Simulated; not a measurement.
**How far is this NaBi from the hull?**

Theory: DFT PBE, scalar-relativistic, plane waves, PAW. All cells share a 420 eV cutoff and Γ-centred k meshes spaced at most about 0.3 Å⁻¹ (about 0.25 or finer for metals, 2π included). No spin polarisation.

The zero of energy is the elements' standard structures at the same level; no fitted shifts are applied.

Temperature and zero-point effects are left out. These runs have no spin–orbit coupling, which can matter for Bi.

The competitors are the elements and 2 reference phases of this chemical system (from databases or known types: Na3Bi, NaBi), relaxed at the same level; other known phases may be missing.

The candidate was reached from: random cell.

```xyz
2
Lattice="4.5448 0.0000 0.0000 0.0000 4.5448 0.0000 0.0000 0.0000 3.2121" Properties=species:S:1:pos:R:3 pbc="T T T"
Na    2.2724    2.2724    0.0000
Bi    0.0000    0.0000    0.0000
```

Question: Where does it stand against these competitors?

Answer: Not the lowest form: another structure of the same formula lies lower. Its formation energy is -0.052 eV/atom. The lowest competing phase at this composition is this:

| phase | space group | source | share of atoms | ΔE_f (eV/atom) |
| --- | --- | --- | --- | --- |
| NaBi | P4/mmm (No. 123) | Materials Project | 1.0000 | -0.313 |

The candidate lies 0.26 eV/atom above this phase. The candidate matches no cell in the subsets of the Crystallography Open Database and the Materials Project at hand. A phase this far over the hull is unlikely to be made.
